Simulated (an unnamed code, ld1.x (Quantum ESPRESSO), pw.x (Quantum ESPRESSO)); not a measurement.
## Equation-of-state test of one PAW potential (iodine (I))

ld1.x (Quantum ESPRESSO) 7.5 input, shortened:

```
&input
   title='I', zed=53., rel=1, dft='PBESOL', iswitch=3,
   config='[Kr] 4d10 5s2 5p5 5d-2'
 /
 &inputp
   pseudotype=3, lpaw=.true., tm=.true., lloc=-1, rcloc=1.65,
   nlcc=.true., new_core_ps=.true.,
   which_augfun='PSQ', rmatch_augfun_nc=.true.
 /
5
5S  1  0   2.00   0.00  1.75  1.95  0.0
5S  1  0   0.00  -0.75  1.75  1.95  0.0
5P  2  1   5.00   0.00  1.60  2.25  0.0
5P  2  1   0.00   1.00  1.60  2.25  0.0
5D  3  2  -2.00  -0.20  1.75  2.05  0.0
 &test
   configts(1)='5s2 5p5'
 /
```

Atomic tests: cutoffs needed: 10 Ry and 18 Ry (the cutoffs (Ry, on a coarse ladder) from which the occupation-weighted sum of valence levels, in a spherical-Bessel basis at the reference potential, stays within 10 and 1 mRy of its value at 400 Ry); ghost test: no extra level below or beside the all-electron valence levels (s, p, d, f tested) (spherical-Bessel basis up to 400 Ry, 20 bohr box); largest excitation error: -197 meV (all-electron minus pseudo) for 5s2 5p1, out of 7 test configurations.

Crystal test: diamond I in pw.x 7.5, no spin, 8³ k-points, Fermi–Dirac smearing 0.01 Ry, cutoffs 40/320 Ry. The reference is all-electron LAPW (unnamed code) with the same functional, mesh and smearing; V0 and B0 come from Birch–Murnaghan fits to the pressures at five volumes. Errors are pseudo minus all-electron; Δ is the rms difference of the E(V) curves that follow from these fits, minima aligned, over ±6 % about the mean V0. Mesh and smearing are coarse, so the numbers serve the comparison and aren't converged zero-temperature values; the lattice is a test structure that the element need not adopt.

All-electron: a0 = 7.702 Å (V0 = 57.11 Å³/atom), B0 = 12.5 GPa.

Task: How far does the potential miss the all-electron equation of state?

Result: mean pressure error (GPa): +0.02; a0 (Å): 7.705; a0 error (%): +0.04; B0 error (%): +0.2; Δ (meV/atom): 0.2. The logarithmic derivative shows an extra or strongly shifted pseudo pole above the reference energy (s near 0.31 Ry).

```
V (Å³/atom)  P all-electron (GPa)  P pseudo (GPa)
     54.327                  0.71            0.73
     55.756                  0.32            0.34
     57.186                 -0.02            0.00
     58.616                 -0.30           -0.29
     60.045                 -0.55           -0.54
```

Task: At the middle volume, how do free energy and pressure move when the wave cutoff is lowered (ecutrho held at 320 Ry)?

Result:

```csv
cutoff (Ry),shift of F (meV/atom),shift of P (GPa)
18,+8.5,-0.07
24,+3.1,-0.01
32,+1.2,-0.01
```

The run at the middle volume (29 k-points, 7 iterations) took about 38 s on one core of a shared host (Neoverse-V1, 32 threads, 247 GiB, load 11).
